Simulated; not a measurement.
input.yaml

```yaml
crystal:
  lattice:
    - [3.391162406, 0.0, 0.0]
    - [-1.695581203, 2.936832792, 0.0]
    - [0.0, 0.0, 5.3127874927]
  atoms:
    - { symbol: Sc, position: [0.3333333333, 0.6666666667, 0.25] }
    - { symbol: Sc, position: [0.6666666667, 0.3333333333, 0.75] }
hamiltonian:
  xc: revpbe
  pseudopotentials:
    kind: paw
    paw:
      Sc: "pseudopotentials/Sc.paw"
basis:
  ecutwfc: 420
  fft_grid_basis: typed
kpoints:
  mp_grid: { grid: [18, 18, 10], shift: [0, 0, 0] }
magnetization:
  spin_polarized: false
scf:
  occupations: { method: fermi_dirac, width: 0.1 }
output:
  stress: true
```

Output

```
Engine: dft, aarch64-unknown-linux-gnu
Pseudopotentials: kind: paw
Pseudopotential: Sc, paw, valence charge 11, recommended cutoff 420 eV (normal) 
Functional definition: revPBE
  parameter kappa = 1.245
  parameter beta = 0.06672455060314922
  exchange = pbe_x(kappa = kappa, mu = beta*pi^2/3)
  correlation = pbe_c(beta = beta)
Crystal: 2 atoms, lattice volume = 52.912 Å³
Basis set: ecut = 420 eV, 1085 PW (Γ)
Bands: 15, of which v1, the nominal top of the filled ones, is band 11 counted from 1 (10 counted from 0)
Symmetry: 24 space group operations
Space group: P63/mmc (ITA 194), of the structure as read, at distance tolerance 3.8e-5 Å
k-points: 222 of 3240
Non-local potential: Sc, projectors of the file, l = 0: 3, l = 1: 2, l = 2: 3, l = 3: 1
PAW form: soft (Blöchl's): semilocal exchange-correlation on the pseudo side does not see the compensation charge
PAW frozen core: Sc, regenerated for the run's functional, and the local potential with it (the file was generated under x = pbe(κ = 0.804, μ = 0.2195149727645171), c = pbe(β = 0.06672455060314922))
PAW one-centre angular grid: Sc, 590 points (default); XC on 64 Gauss nodes
Initial density: superposition of atomic densities (neutral atoms: chi_scale 0, normalization atom), corrected by the library's trained network
Initial wavefunctions: pseudopotential atomic-orbital guess
Functional: x = revpbe(κ = 1.245, μ = 0.2195149727645171), c = pbe(β = 0.06672455060314922)
SCF iter   1: F=—  HF=-4277.887943 eV  |F-HF|=—  |Δ(HF+E_count)|=         —  Δρ=2.13e-3  dr2=2.00e-3  ethr=1.77e-3  ⟨swp⟩=3.1  Hψ=13729  notcnv=0
SCF iter   2: F=—  HF=-4277.887902 eV  |F-HF|=—  |Δ(HF+E_count)|=   4.15e-5  Δρ=1.38e-3  dr2=9.68e-4  ethr=9.07e-6  ⟨swp⟩=1.0  Hψ=5106  notcnv=0
SCF iter   3: F=—  HF=-4277.888207 eV  |F-HF|=—  |Δ(HF+E_count)|=   3.05e-4  Δρ=9.31e-5  dr2=3.63e-6  ethr=4.40e-6  ⟨swp⟩=2.2  Hψ=4410  notcnv=0
SCF iter   4: F=—  HF=-4277.888207 eV  |F-HF|=—  |Δ(HF+E_count)|=   2.80e-8  Δρ=1.90e-5  dr2=6.74e-8  ethr=1.65e-8  ⟨swp⟩=2.1  Hψ=4835  notcnv=0
iter 5 did not close the SCF: its close was put off for the readings that it lacked (scf_convergence_deferred on its scf_iter line)
SCF iter   5: F=-4277.888207 eV  HF=-4277.888207 eV  |F-HF|=3.29e-10  |Δ(HF+E_count)|=   1.18e-7  Δρ=2.39e-6  dr2=1.86e-9  ethr=3.06e-10  ⟨swp⟩=2.1  Hψ=5347  notcnv=0
SCF iter   6: F=-4277.888207 eV  HF=-4277.888207 eV  |F-HF|=1.86e-10  |Δ(HF+E_count)|=  9.32e-10  Δρ=6.98e-7  dr2=2.68e-10  ethr=8.47e-12  ⟨swp⟩=1.2  Hψ=9872  notcnv=0
SCF 1 converged in 6 iterations: F = -4277.888207 eV  dr2 = 2.68e-10
SCF converged after 6 iterations
Free energy (F): -4277.888207 eV
Harris-Foulkes:  -4277.888207 eV  (|F-HF|=1.86e-10)
Internal energy: -4277.754858 eV  (E = F + TS)
E sigma→0 (E₀):  -4277.821533 eV
Entropy (-TS):   -0.133350 eV (-66.675 meV/atom)
Fermi energy:    8.558168 eV
--- Per-component energies (eV) ---
  E_band       = -356.741752
  E_kinetic    = 518.502305
  E_local      = -1743.622571  (includes V_loc(G=0)·N_el)
  E_nonlocal   = 164.317885
  E_hartree    = 595.662915
  E_xc         = -207.776760
  E_vxc        = -256.443703  (∫ρ·V_xc dr)
  E_paw        = -1916.351513  (= ΣΔE_a)
  E_vpaw       = -230.820736  (= ΣTr[D̂ρ^β])
  E_aug_tail   = 0.000021  (compensation charges beyond the density's cutoff)
  E_ewald      = -1688.411438
  E_core_change = -0.075702  (= ΣΔE_core)
  E_smearing   = -0.133350  (= −TS)
  E_closure    = -0.000000  (closes the sum)
  Σ components = -4277.888207   (vs F -4277.888207, Δ=0.00e0)
--- Stress (GPa, compression-positive) ---
       -1.904811      -0.000000       0.000000
       -0.000000      -1.904811      -0.000000
        0.000000      -0.000000      -1.805058
  P = ⅓ Tr σ = -1.8716 GPa (-18.716 kbar)
```

Timing: a run of the revPBE equation of state behind this (2 atoms in its input) took 3.4 s on 4 threads (processor not recorded). The program was a development build.
